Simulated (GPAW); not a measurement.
Wanted: a Python script for a GPAW 26.7.0 run.

```yaml
Task: single point from a typed occupation
Functional: PBE
Potentials_or_basis: GPAW PAW data sets (gpaw-data 1.2.1)
Cutoff: 600 eV
Basis: pw
k_mesh: 7 × 7 × 7
Occupations: gaussian, width 0.05 eV
Spin: collinear spin, ferromagnetic start
Starting_moments: "[5.0, 0.0] μB"
Fixed_moment: 5 μB
Hubbard_terms: Ru d U = 8 eV
Maxiter: 120
start_of_the_occupation_matrix: atoms
Convergence: density=0.0001 energy=1e-05
```

The structure of RuN lies in POSCAR:

```
RuN
1.0
    0.0000000000      2.4474395000      2.4474395000
    2.4474395000      0.0000000000      2.4474395000
    2.4474395000      2.4474395000      0.0000000000
Ru N
1 1
Direct
    0.0000000000      0.0000000000      0.0000000000
    0.2500000000      0.2500000000      0.2500000000
```

The cell comes from a database or a generator and needn't be the stable form of this composition.

The input as run:

run.py

```python
import numpy as np
from ase.io import read
from gpaw import PW
from gpaw.dft import DFT
from gpaw.hubbard import aoom

atoms = read('POSCAR')
atoms.set_initial_magnetic_moments([5.0, 0.0])

dft = DFT(atoms,
          mode=PW(600),
          xc='PBE',
          kpts={'size': (7, 7, 7), 'gamma': True},
          occupations={'name': 'methfessel-paxton', 'order': 0, 'width': 0.05, 'fixmagmom': True},
          setups={'Ru': ':d,8.0'},
          nbands=23,
          convergence={'density': 0.0001, 'energy': 1e-05},
          maxiter=120,
          txt='gpaw.txt')
print(f'Energy: {dft.calculate_energy():.6f} eV')
print('Forces (eV/A):')
print(dft.calculate_forces().round(4))
print('Stress (eV/A^3):', dft.calculate_stress().round(6))
print('Moments:', dft.magmoms()[1][:, 2].round(3))
dft.write_converged()
dft.write_gpw_file('gs.gpw')
for a, l in {0: 2}.items():
    setup = dft.setups[a]
    for s, D_ii in enumerate(dft.density.D_asii[a]):
        n_mm = aoom(D_ii, l, setup.l_j, setup.n_j, setup.N0_q)[0]
        print(f'atom {a} spin {s} trace {n_mm.trace():.4f} eigenvalues', *np.linalg.eigvalsh(n_mm).round(3))
        np.savetxt(f'occupation-{a}-{s}.dat', n_mm, fmt='%8.4f')
```

Potentials or basis: GPAW PAW data sets (gpaw-data 1.2.1), pw.

Command:

```console
$ OMP_NUM_THREADS=1 python run.py
```

Results of the run:

```json
{
 "Pressure": "19.0 GPa",
 "Net moment": "5.00 μB per cell",
 "Site moments": "Ru +4.26; N +0.23 μB"
}
```

Caveat: the cutoff is short for stress and forces, so pressures can be off by a GPa or more; the gap line of the log is wrong at fixed moment; the total moment is fixed, so each spin has its own Fermi level.

Run time: 30 s on 1 thread of Intel(R) Xeon(R) Processor @ 2.50GHz (Skylake/Cascade Lake), with other jobs on the host, peak memory 0.16 GiB.
